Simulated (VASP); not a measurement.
# Ni (Fd-3m) in VASP: single point with PBE

Aim: the single point of Ni with PBE.

Everything below comes from runs of VASP 6.6.1. Logs are shortened: lines on timing, memory, paths and dates and some standing lists are left out, and cuts for length are marked.

## Step 1: Starting point

Symmetry: Fd-3m, No. 227, cubic system. The conventional cell has a = 5.100 Å, b = 5.100 Å, c = 5.100 Å, α = 90.00°, β = 90.00°, γ = 90.00°. Ni (site symmetry -43m) has 4 Ni at 2.21 Å as nearest neighbours.

The cell was built by a generator and needn't be a form met in nature.

## Step 2: Single point, PBE

The input, INCAR:

```
SYSTEM = Ni
PREC = Accurate ; ENCUT = 520
EDIFF = 1E-7 ; ISMEAR = -1
SIGMA = 0.13605693000000002 ; LREAL = .False.
LASPH = .True. ; NELM = 100
ALGO = Normal ; ISIF = 2
LWAVE = .False. ; LCHARG = .False.
GGA = PE ; NBANDS = 17
```

The input, KPOINTS:

```
regular mesh
0
Gamma
  9 9 9
  0 0 0
```

The input, POSCAR:

```
Ni
1.0
    0.0000000000      2.5498782461      2.5498782461
    2.5498782461      0.0000000000      2.5498782461
    2.5498782461      2.5498782461      0.0000000000
Ni
2
Direct
    0.0000000000      0.0000000000      0.0000000000
    0.2500000000      0.2500000000      0.2500000000
```

Potentials or basis: VASP PAW PBE potentials, release 64 (Ni).

Started as:

```sh
$ cat potpaw_PBE.64/Ni/POTCAR > POTCAR
$ mpirun -np 1 vasp_std > vasp.out
```

OUTCAR:

```text
SYSTEM = Ni
   PREC = Accurate
   ENCUT = 520
   EDIFF = 1E-7
   ISMEAR = -1
   LREAL = .False.
   LASPH = .True.
   NELM = 100
   ISIF = 2
   GGA = PE

 ion  position               nearest neighbor table
   1  0.000  0.000  0.000-   2 2.21   2 2.21   2 2.21   2 2.21
   2  0.250  0.250  0.250-   1 2.21   1 2.21   1 2.21   1 2.21

  LATTYP: Found a face centered cubic cell.
 ALAT       =     5.0997564922

  Lattice vectors:

 A1 = (   0.0000000000,   2.5498782461,   2.5498782461)
 A2 = (   2.5498782461,   0.0000000000,   2.5498782461)
 A3 = (   2.5498782461,   2.5498782461,   0.0000000000)

Analysis of symmetry for initial positions (statically):
=====================================================================
 Subroutine PRICEL returns:
 Original cell was already a primitive cell.

 Routine SETGRP: Setting up the symmetry group for a
 face centered cubic supercell.

 Subroutine GETGRP returns: Found 48 space group operations
 (whereof 24 operations were pure point group operations)
 out of a pool of 48 trial point group operations.

The static configuration has the point symmetry T_d .
 The point group associated with its full space group is O_h .

Analysis of symmetry for dynamics (positions and initial velocities):
=====================================================================
 Subroutine PRICEL returns:
 Original cell was already a primitive cell.

 Routine SETGRP: Setting up the symmetry group for a
 face centered cubic supercell.

 Subroutine GETGRP returns: Found 48 space group operations
 (whereof 24 operations were pure point group operations)
 out of a pool of 48 trial point group operations.

The dynamic configuration has the point symmetry T_d .
 The point group associated with its full space group is O_h .

 Subroutine INISYM returns: Found 48 space group operations
 (whereof 24 operations are pure point group operations),
 and found     1 'primitive' translations

----------------------------------------------------------------------------------------

                                     Primitive cell

  volume of cell :      33.1580

  direct lattice vectors                    reciprocal lattice vectors
     0.000000000  2.549878246  2.549878246    -0.196087794  0.196087794  0.196087794
     2.549878246  0.000000000  2.549878246     0.196087794 -0.196087794  0.196087794
     2.549878246  2.549878246  0.000000000     0.196087794  0.196087794 -0.196087794

  length of vectors
     3.606072398  3.606072398  3.606072398     0.339634022  0.339634022  0.339634022

  position of ions in fractional coordinates (direct lattice)
     0.000000000  0.000000000  0.000000000
     0.250000000  0.250000000  0.250000000

  ion indices of the primitive-cell ions
   primitive index   ion index
                 1           1
                 2           2

----------------------------------------------------------------------------------------

 KPOINTS: regular mesh

Automatic generation of k-mesh.
 Grid dimensions read from file:
 generate k-points for:    9    9    9

 Generating k-lattice:

  Cartesian coordinates                     Fractional coordinates (reciprocal lattice)
    -0.021787533  0.021787533  0.021787533     0.111111111  0.000000000  0.000000000
     0.021787533 -0.021787533  0.021787533     0.000000000  0.111111111  0.000000000
     0.021787533  0.021787533 -0.021787533     0.000000000  0.000000000  0.111111111

  Length of vectors
     0.037737114  0.037737114  0.037737114

  Shift w.r.t. Gamma in fractional coordinates (k-lattice)
     0.000000000  0.000000000  0.000000000

 Subroutine IBZKPT returns following result:
 ===========================================

 Found     35 irreducible k-points:

 Following reciprocal coordinates:
            Coordinates               Weight
  0.000000  0.000000  0.000000      1.000000
  0.111111  0.000000  0.000000      8.000000
  0.222222  0.000000  0.000000      8.000000
  0.333333  0.000000  0.000000      8.000000
  0.444444  0.000000  0.000000      8.000000
  0.111111  0.111111  0.000000      6.000000
[... 16 lines left out ...]
 -0.333333  0.333333  0.000000     12.000000
  0.444444  0.444444  0.000000      6.000000
 [... further k-points ...]
   k-points           NKPTS =     35   k-points in BZ     NKDIM =     35   number of bands    NBANDS=     17
   number of dos      NEDOS =    301   number of ions     NIONS =      2
   total plane-waves  NPLWV =  21952
   dimension x,y,z NGX =    28 NGY =   28 NGZ =   28
   dimension x,y,z NGXF=    56 NGYF=   56 NGZF=   56
   ions per type =               2
   NGX,Y,Z   is equivalent  to a cutoff of  12.91, 12.91, 12.91 a.u.
   NGXF,Y,Z  is equivalent  to a cutoff of  25.82, 25.82, 25.82 a.u.
 SYSTEM =  Ni
   PREC   = accura    normal or accurate (medium, high low for compatibility)
   ISTART =      0    job   : 0-new  1-cont  2-samecut
   ICHARG =      2    charge: 1-file 2-atom 10-const
   ISPIN  =      1    spin polarized calculation?
   LNONCOLLINEAR =      F non collinear calculations
   LSORBIT =      F    spin-orbit coupling
   LASPH  =      T    aspherical Exc in radial PAW
   ENCUT  =  520.0 eV  38.22 Ry    6.18 a.u.   6.70  6.70  6.70*2*pi/ulx,y,z
   NELM   =    100;   NELMIN=  2; NELMDL= -5     # of ELM steps
   EDIFF  = 0.1E-06   stopping-criterion for ELM
   LREAL  =      F    real-space projection
   EDIFFG = 0.1E-05   stopping-criterion for IOM
   NSW    =      0    number of steps for IOM
   IBRION =     -1    ionic relax: 0-MD 1-quasi-New 2-CG
   NFREE  =      0    steps in history (QN), initial steepest desc. (CG)
   ISIF   =      2    stress and relaxation
   ISYM   =      2    0-nonsym 1-usesym 2-fastsym
   POTIM  = 0.5000    time-step for ionic-motion
   TEBEG  =    0.0;   TEEND  =   0.0 temperature during run
   PSTRESS=    0.0 pullay stress
   NELECT =      20.0000    total number of electrons
   NUPDOWN=      -1.0000    fix difference up-down
   EMIN   =  10.00;   EMAX   =-10.00  energy-range for DOS
   EFERMI =   0.00;   METHOD = LEGACY
   ISMEAR =    -1;   SIGMA  =   0.14  broadening in eV -4-tet -1-fermi 0-gaus
   EFERMI_NEDOS =   21; number of points for ismear=-14 and -15
   IALGO  =     38    algorithm
   IMIX   =      4    mixing-type and parameters
     AMIX     =   0.40;   BMIX     =  1.00
     AMIX_MAG =   1.60;   BMIX_MAG =  1.00
  volume/ion in A,a.u.               =      16.58       111.88
  Fermi-wavevector in a.u.,A,eV,Ry     =   1.383212  2.613891 26.031689  1.913275
  Thomas-Fermi vector in A             =   2.507831
   LORBIT       =      0    0 simple, 1 ext, 2 COOP (PROOUT), +10 PAW based schemes
   GGA     = PE    functional components
   LHFCALC =     F    Hartree Fock is set to
   AEXX    =    0.0000 exact exchange contribution
   IVDW    =     0    specifies the selected vdW correction
   LEPSILON=     F    determine dielectric tensor
   LRPA    =     F    only Hartree local field effects (RPA)
 non-spin polarized calculation
  energy-cutoff  :      520.00
  volume of cell :       33.16
 maximum number of plane-waves:       908
   NGX = 13   NGY = 13   NGZ = 13

 number of electron      19.9999988 magnetization

 Free energy of the ion-electron system (eV)
  ---------------------------------------------------
  ext. energy  EPLUGINS =         0.00000000
  ---------------------------------------------------
  free energy    TOTEN  =        -8.56912408 eV

  energy without entropy =       -8.23845154  energy(sigma->0) =       -8.40378781

 E-fermi :   4.5312     XC(G=0): -10.6478

 val. band max:        4.5269230481   @ k =  -0.3333   0.3333   0.0000
 cond. band min:       4.5362371656   @ k =  -0.3333   0.4444   0.2222
 fundamental gap:      0.0093141175
 Fermi energy:         4.5312219139

 k-point     1 :       0.0000    0.0000    0.0000
  band No.  band energies     occupation
      1      -1.8492      2.00000
      2       1.9543      2.00000
      3       1.9543      2.00000
      4       1.9993      2.00000
      5       1.9993      2.00000
      6       1.9993      2.00000
[... 9 lines left out ...]
     16      16.9630      0.00000
     17      16.9630      0.00000

 k-point     2 :       0.1111    0.0000    0.0000
  band No.  band energies     occupation
      1      -1.6295      2.00000
      2       1.8413      2.00000
      3       1.8413      2.00000
      4       2.0081      2.00000
      5       2.1546      2.00000
      6       2.1546      2.00000
[... 9 lines left out ...]
     16      18.1163      0.00000
     17      18.1163      0.00000

 k-point     3 :       0.2222    0.0000    0.0000
  band No.  band energies     occupation
      1      -0.9933      2.00000
      2       1.7922      2.00000
      3       1.7922      2.00000
      4       2.0460      2.00000
      5       2.2812      2.00000
      6       2.2812      2.00000
[... 9 lines left out ...]
     16      18.5447      0.00000
     17      18.5447      0.00000

 k-point     4 :       0.3333    0.0000    0.0000
  band No.  band energies     occupation
      1      -0.0422      2.00000
      2       1.8356      2.00000
      3       1.8356      2.00000
      4       2.1084      2.00000
      5       2.2642      2.00000
      6       2.2642      2.00000
[... 9 lines left out ...]
     16      17.8158      0.00000
     17      17.8158      0.00000
[... 343 lines left out ...]
      1       1.4215      2.00000
      2       1.6645      2.00000
      3       1.9871      2.00000
      4       2.0227      2.00000
      5       2.4180      2.00000
      6       2.8480      1.99999
[... 9 lines left out ...]
     16      17.7683      0.00000
     17      22.9199      0.00000

 k-point    23 :      -0.3333    0.3333    0.0000
  band No.  band energies     occupation
      1       1.3780      2.00000
      2       1.8223      2.00000
      3       1.8806      2.00000
      4       1.9548      2.00000
      5       2.3324      2.00000
      6       2.8815      1.99999
[... 9 lines left out ...]
     16      20.5906      0.00000
     17      22.0932      0.00000

 k-point    24 :       0.4444    0.4444    0.0000
  band No.  band energies     occupation
      1       1.4336      2.00000
      2       1.6301      2.00000
      3       2.0653      2.00000
      4       2.0653      2.00000
      5       2.1208      2.00000
      6       2.7247      2.00000
[... 9 lines left out ...]
     16      14.0517      0.00000
     17      26.9071      0.00000

 [... further k-points ...]
[... 5 lines left out ...]
  --------------------------------------------------------------------------------------
  -------------------------------------------------------------------------------------
  Total        0.0150244      0.0150244      0.0150244      0.0000000      0.0000000      0.0000000
  in kB        0.7259691      0.7259691      0.7259691      0.0000000      0.0000000      0.0000000
  external PRESSURE =       0.7259691 kB  Pullay stress =       0.0000000 kB

 VOLUME and BASIS-vectors are now :
 -----------------------------------------------------------------------------
  energy-cutoff  :      520.00
  volume of cell :       33.16
      direct lattice vectors                 reciprocal lattice vectors
     0.000000000  2.549878246  2.549878246    -0.196087794  0.196087794  0.196087794
     2.549878246  0.000000000  2.549878246     0.196087794 -0.196087794  0.196087794
     2.549878246  2.549878246  0.000000000     0.196087794  0.196087794 -0.196087794

 POSITION                                       TOTAL-FORCE (eV/Angst)
 -----------------------------------------------------------------------------------
      0.00000      0.00000      0.00000        -0.000000     -0.000000     -0.000000
      1.27494      1.27494      1.27494         0.000000      0.000000      0.000000
 -----------------------------------------------------------------------------------
    total drift:                                0.000000      0.000000      0.000000

  FREE ENERGIE OF THE ION-ELECTRON SYSTEM (eV)
  ---------------------------------------------------
  free  energy   TOTEN  =        -8.5691240761 eV

  energy  without entropy=       -8.2384515367  energy(sigma->0) =       -8.40378781
```

It took 18 s on 1 thread of Intel Xeon Platinum 8488C (Sapphire Rapids), shared host; peak memory 0.15 GiB.

What came out:

```yaml
Free_energy: -8.5691 eV
Pressure: 0.1 GPa
Band_gap_on_the_k_mesh: none (metal or under the smearing width)
```

Caveat: the run has no spin polarisation. Spin polarisation is off, so any magnetic state and its effect on volume and gap are missing.
